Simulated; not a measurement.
Computed with an electronic-structure code, DFT PBE, scalar-relativistic, plane waves, PAW. All cells share a 420 eV cutoff and Γ-centred k meshes spaced about 0.3 Å⁻¹ or finer (0.25 for metals, 2π included). No spin polarisation.

These are static total energies at zero pressure.

Two forms of Ti₄C₃ were relaxed alike.

1.

Space group Pm-3m (No. 221). a = 4.310 Å, b = 4.310 Å, c = 4.310 Å, α = 90.00°, β = 90.00°, γ = 90.00°
```
atom  site  symmetry       x       y       z
  Ti    1b      m-3m  0.5000  0.5000  0.5000
  Ti    3d    4/mm.m  0.0000  0.5000  0.0000
   C    3c    4/mm.m  0.5000  0.0000  0.5000
```

2.

Space group C2/m (No. 12). a = 11.187 Å, b = 3.102 Å, c = 5.265 Å, α = 90.00°, β = 117.42°, γ = 90.00°
```tsv
atom	site	symmetry	x	y	z
Ti	4i	m	0.1316	0.0000	0.4597
Ti	4i	m	0.3714	0.0000	0.0253
C	4i	m	0.2621	0.0000	0.2663
C	2a	2/m	0.0000	0.0000	0.0000
```

Question: Which form is favoured at zero pressure, and by what margin per atom?

Answer: Cell 2 is lower, by 19 meV/atom. Cell 1 has space group Pm-3m (No. 221), 11.4 Å³/atom and no gap on its mesh; cell 2 has space group C2/m (No. 12), 11.6 Å³/atom and no gap. Counting C atoms around Ti (those within 1.25 times the shortest such distance or 1.15 times the sum of covalent radii, 1.27 where that leaves under three; a slash parts the counts of unlike sites), cell 1 has Ti 4/6 and cell 2 has Ti 4/5. Both come from trial cells of a structure search, whose lowest cell (R-3m, 11.6 Å³/atom) lies 38 meV/atom below the lower of the two.

The k mesh leaves some 4 meV/atom of noise in the energy of each metallic cell. Trial moments fell under 0.15 μB along the way in Pm-3m and C2/m; another start might hold them. Cells relaxed within their symmetry can be saddle points. Some candidate types were left out of the draw beforehand, so a known form may be missing.

Wall times with 7 atoms in the input, where recorded: PBE single point (2 runs), 3.3 to 13 s each; PBE cell relaxation (3 runs), 8.5 to 99 s each. They ran on one thread of AMD EPYC 9R45 (Zen 5). Launch command: `dft run input.yaml --threads 1 --pin off --max-ram 2560MiB --backend cpu --events-out ev --progress --plain --runs-dir out`. This isn't a like-for-like benchmark. The hosts were shared with other jobs. The program was a development build.
